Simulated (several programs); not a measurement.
# MgBr2 (1T monolayer) from semi-empirical methods to plane-wave DFT

MgBr2 (1T monolayer), relaxed with r2SCAN in the unnamed code, was computed with several methods. In-plane lattice: a = 3.851 Å, b = 3.851 Å, γ = 120.0°; thickness between the outer nuclei 2.99 Å. Mg is surrounded by 6 Br at 2.68 Å; Br is surrounded by 3 Mg at 2.68 Å. These are computed values for a spin-unpolarised cell that may be hypothetical; none is a measurement.

```
CELL_PARAMETERS angstrom
3.85136 0.00000 0.00000
-1.92568 3.33538 0.00000
0.00000 0.00000 29.87882
ATOMIC_POSITIONS crystal
Mg 0.00000 0.00000 0.30122
Br 0.33333 0.66667 0.35131
Br 0.66667 0.33333 0.25112
```
The sheet repeats along a and b alone.

Gaps and times are for a single point on this cell. Times are rough, from shared hosts (AMD EPYC 7R13 Processor; Arm Neoverse V2; NVIDIA H100 80GB HBM3), and each method has its own mesh and cell size. PM6 (MOPAC), PM7 (MOPAC), GFN1-xTB (tblite), GFN2-xTB (tblite) treat a cluster of cells at its zone centre, which samples few k points: where these miss a band edge, the gap comes out too large for that reason alone. Gaps from k meshes are read at a limited set of points (mesh, symmetry points, PBE's band edges), so each method's own least gap may be somewhat smaller. xTB and the PM methods were fitted mostly to molecules, and can miss a solid's gap by electronvolts. Minimal bases can be far off for gaps. Times of the plane-wave ladder aren't listed, since it ran on unlike processors and cards. GLLB-SC's gap includes the derivative discontinuity. d marks a direct gap, i an indirect one (no mark: not told apart), a dash a value that wasn't computed or didn't pass its checks.

```tsv
method	kind	gap (eV)	atoms computed	processor time
PM6 (MOPAC)	semi-empirical	7.01	cluster	–
GFN1-xTB (tblite)	tight binding	3.24	cluster	–
PM7 (MOPAC)	semi-empirical	8.46	cluster	–
GFN2-xTB (tblite)	tight binding	5.96	cluster	–
light PBE (260 eV and a coarse mesh)	light plane-wave	4.90 d	3	2.4 s
PBE/single zeta (GPAW)	small basis	4.98 d	3	–
LDA	semilocal	4.61 d	3	–
PBE	semilocal	4.86 d	3	–
PBE+SOC	semilocal	4.68 d	3	–
r2SCAN	semilocal	5.76 d	3	–
Hartree-Fock	exact exchange	11.61 d	3	–
r2SCANh	hybrid	6.38 d	3	–
PBE0	hybrid	6.78 d	3	–
HSE06	hybrid	6.07 d	3	–
HSE06+SOC	hybrid	5.88 d	3	–
GLLB-SC (GPAW)	model potential	8.43	3	–
```

Against HSE06 (6.07 eV) and with closed or daggered gaps left aside, the nearest gap at the points sampled is that of GFN2-xTB (tblite) (-0.11 eV) and the farthest that of Hartree-Fock (+5.54 eV). HSE06 is only a yardstick of convenience: for gaps this wide it usually falls short of measured ones, so a larger value can be the better one.

Only the rows marked +SOC include spin-orbit coupling.
